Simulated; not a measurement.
A free-standing honeycomb monolayer of LuSb, relaxed with r2SCAN. In-plane lattice: a = 4.951 Å, b = 4.951 Å, γ = 120.0°; thickness between the outer nuclei 0.00 Å. Lu is surrounded by 3 Sb at 2.86 Å; Sb is surrounded by 3 Lu at 2.86 Å.

The questions ask for values computed with an electronic-structure code on this geometry. The calculation is non-magnetic, and the structure need not be a phase that has been made.

(1) What gap does PBE give, and where are the band edges?

(2) How does the gap change from PBE to r2SCANh (6×6×1)?

(3) What does HSE06 give for the gap (6×6×1 mesh)?

(4) What do these levels agree on?

Answers

(1) The PBE gap is indirect, 1.66 eV (M to Γ), below the direct gap of 1.80 eV at Γ.

(2) The r2SCANh gap is indirect, 2.66 eV (K to Γ), below the direct gap of 2.79 eV at Γ. The gap differs by +1.00 eV from PBE's.

(3) With HSE06 the valence top lies at K and the conduction bottom at Γ, 2.45 eV higher; the smallest vertical gap, at Γ, is 2.59 eV. The gap differs by +0.79 eV from PBE's.

(4) r2SCAN covers 61 % of the step from PBE to HSE06. Among these functionals the gap stays indirect.

Set aside, since their points miss a band edge that the other levels read or their mesh is too coarse: Hartree-Fock.

Cost: 10 timed runs behind this (inputs of 2 atoms) needed 4.9 to 78 s of wall time each (median 15 s), on 2 threads of AMD EPYC 7R13 (Zen 3), plus one NVIDIA H100 GPU for 7 of the runs. The hosts were shared, so the times are rough. The program was a development build.
